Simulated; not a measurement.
SnS: computed DOS

```cif
data_structure
_symmetry_space_group_name_H-M 'F-43m'
_symmetry_Int_Tables_number 216
_cell_length_a 6.5227
_cell_length_b 6.5227
_cell_length_c 6.5227
_cell_angle_alpha 90.000
_cell_angle_beta 90.000
_cell_angle_gamma 90.000
_cell_volume 277.51
loop_
_atom_site_label
_atom_site_type_symbol
_atom_site_symmetry_multiplicity
_atom_site_Wyckoff_symbol
_atom_site_fract_x
_atom_site_fract_y
_atom_site_fract_z
_atom_site_occupancy
Sn1 Sn 4 a 0.00000 0.00000 0.00000 1
S1 S 4 d 0.25000 0.25000 0.75000 1
```

The runs use the primitive cell with vectors (0.000, 3.261, 3.261), (3.261, 0.000, 3.261), (3.261, 3.261, 0.000) Å, to which the k mesh refers.

The cell was built from the zincblende type and relaxed in the same program, and has space group F-43m; it needn't be a known or the stable phase.

Spin–orbit coupling is left out, though it moves levels of the heavy atoms by tenths of an eV or more.

Level of theory: DFT, PBE, all-electron LAPW, scalar-relativistic.

Settings: a Γ-centred 10×10×10 k mesh, Fermi–Dirac smearing of 0.08 eV, basis error target 0.5 meV/atom, no spin polarisation.

Q: Which of the resolved shells contributes most in the top eV of the valence band?

A: S 3p, with 63 % of all states there; Sn 5s follows with 22 %.

Q: Tabulate the density of states.

A: States per eV and cell, averaged over 0.6 eV, from -7.7 to 1.1 eV, with energies (bin centres) from the valence-band top; empty bins are left out. The partial columns, the largest 4 alone, are projections on Löwdin-orthogonalised atomic shells (those that the program's projection atoms carry: the occupied ones and, for some elements, an empty d or f shell; other empty shells have no column), summed over atoms of an element. Weights on diffuse s and p shells depend on that basis and aren't pure angular character.
| E (eV) | total | S 3p | Sn 5p | Sn 5s | S 3s |
| --- | --- | --- | --- | --- | --- |
| -7.5 | 0.79 | 0.21 | 0.00 | 0.57 | 0.01 |
| -6.9 | 1.90 | 0.48 | 0.05 | 1.28 | 0.08 |
| -6.3 | 0.45 | 0.10 | 0.01 | 0.29 | 0.05 |
| -5.7 | 0.17 | 0.03 | 0.00 | 0.11 | 0.03 |
| -5.1 | 0.03 | 0.00 | 0.00 | 0.02 | 0.01 |
| -3.9 | 1.80 | 1.16 | 0.61 | 0.02 | 0.01 |
| -3.3 | 3.36 | 2.40 | 0.92 | 0.02 | 0.01 |
| -2.7 | 1.50 | 1.21 | 0.27 | 0.00 | 0.00 |
| -2.1 | 0.19 | 0.12 | 0.03 | 0.03 | 0.01 |
| -1.5 | 0.82 | 0.47 | 0.15 | 0.15 | 0.04 |
| -0.9 | 1.24 | 0.75 | 0.16 | 0.26 | 0.05 |
| -0.3 | 1.08 | 0.70 | 0.08 | 0.25 | 0.02 |
| 0.3 | 0.18 | 0.01 | 0.14 | 0.00 | 0.02 |
| 0.9 | 0.64 | 0.06 | 0.48 | 0.01 | 0.05 |

The run behind this (2 atoms in its input) took 26 s on one thread (processor not recorded). The program was a development build.
